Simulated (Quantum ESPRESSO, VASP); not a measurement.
Given: the input of a run of Quantum ESPRESSO 7.5 on ZrAs. 

File pw.in:

```
&CONTROL
  calculation = 'scf'
  prefix = 'pwscf'
  outdir = './tmp'
  pseudo_dir = './pseudo'
  tprnfor = .true.
  tstress = .true.
  disk_io = 'low'
/
&SYSTEM
  ibrav = 0
  nat = 4
  ntyp = 2
  ecutwfc = 55
  ecutrho = 440
  nbnd = 25
  occupations = 'smearing'
  smearing = 'fd'
  degauss = 0.00367493
/
&ELECTRONS
  conv_thr = 8d-10
  electron_maxstep = 120
  mixing_beta = 0.5
/
ATOMIC_SPECIES
Zr    91.2240 Zr_pbe_v1.uspp.F.UPF
As    74.9216 As.pbe-n-rrkjus_psl.0.2.UPF
CELL_PARAMETERS angstrom
   3.9590033700    0.0000000000    0.0000000000
  -1.9795016900    3.4285975000    0.0000000000
   0.0000000000    0.0000000000    6.4633030500
ATOMIC_POSITIONS crystal
Zr     0.3333333300    0.6666666700    0.0000000000
Zr     0.6666666700    0.3333333300    0.5000000000
As     0.3333333300    0.6666666700    0.3849999900
As     0.6666666700    0.3333333300    0.8849999900
K_POINTS automatic
8 8 4 0 0 0
```

The input pp_density.in:

```
&INPUTPP
  prefix = 'pwscf'
  outdir = './tmp'
  filplot = 'density.dat'
  plot_num = 0
/
&PLOT
  nfile = 1
  filepp(1) = 'density.dat'
  iflag = 3
  output_format = 6
  fileout = 'density.cube'
/
```

Contents of pp_potential.in:

```
&INPUTPP
  prefix = 'pwscf'
  outdir = './tmp'
  filplot = 'potential.dat'
  plot_num = 11
/
&PLOT
  nfile = 1
  filepp(1) = 'potential.dat'
  iflag = 3
  output_format = 6
  fileout = 'potential.cube'
/
```

Potentials or basis: SSSP 1.3 efficiency PBE.

Run with:

```sh
$ OMP_NUM_THREADS=1 pw.x -in pw.in > pw.out
$ OMP_NUM_THREADS=1 pp.x -in pp_density.in > pp_density.out
$ OMP_NUM_THREADS=1 pp.x -in pp_potential.in > pp_potential.out
```

Q: Set up the same calculation for VASP 6.6.1. Potentials or basis there: PBE PAW files As, Zr_sv, 520 eV.

A: As run (cutoffs and basis follow the program's own potentials, and thresholds, step limits or extra output files can differ):

The input INCAR:

```
  PREC = Accurate
  ENCUT = 520
  EDIFF = 1E-7
  ISMEAR = -1
  SIGMA = 0.05
  LREAL = F
  LASPH = T
  NELM = 60
  ALGO = Normal
  ISIF = 2
  LWAVE = F
  LCHARG = F
  GGA = PE
  NBANDS = 25
```

Contents of KPOINTS:

```
regular mesh
0
Gamma
  8 8 4
```

POSCAR

```
ZrAs
1.0
    3.9590033700      0.0000000000      0.0000000000
   -1.9795016900      3.4285975000      0.0000000000
    0.0000000000      0.0000000000      6.4633030500
Zr As
2 2
Direct
    0.3333333300      0.6666666700      0.0000000000
    0.6666666700      0.3333333300      0.5000000000
    0.3333333300      0.6666666700      0.3849999900
    0.6666666700      0.3333333300      0.8849999900
```

Potentials or basis: VASP PAW PBE potentials, release 64 (Zr_sv, As).

The run is started by

```console
$ cat potpaw_PBE.64/Zr_sv/POTCAR potpaw_PBE.64/As/POTCAR > POTCAR
$ mpirun -np 1 vasp_std > vasp.out
```

Both were run:

|  | Quantum ESPRESSO | VASP |
| --- | --- | --- |
| Pressure | 28.6 GPa | 28.7 GPa |
| Largest force | 0.765 eV/Å | 0.763 eV/Å |

The cell lies far from this level's equilibrium.

Pressure is positive in compression.

Wall times: PBE single point in Quantum ESPRESSO, 30 s on one thread of AMD EPYC 9R45 (Zen 5). The times give a sense of scale, and aren't a controlled comparison. The hosts were shared with other jobs, which can slow a run.
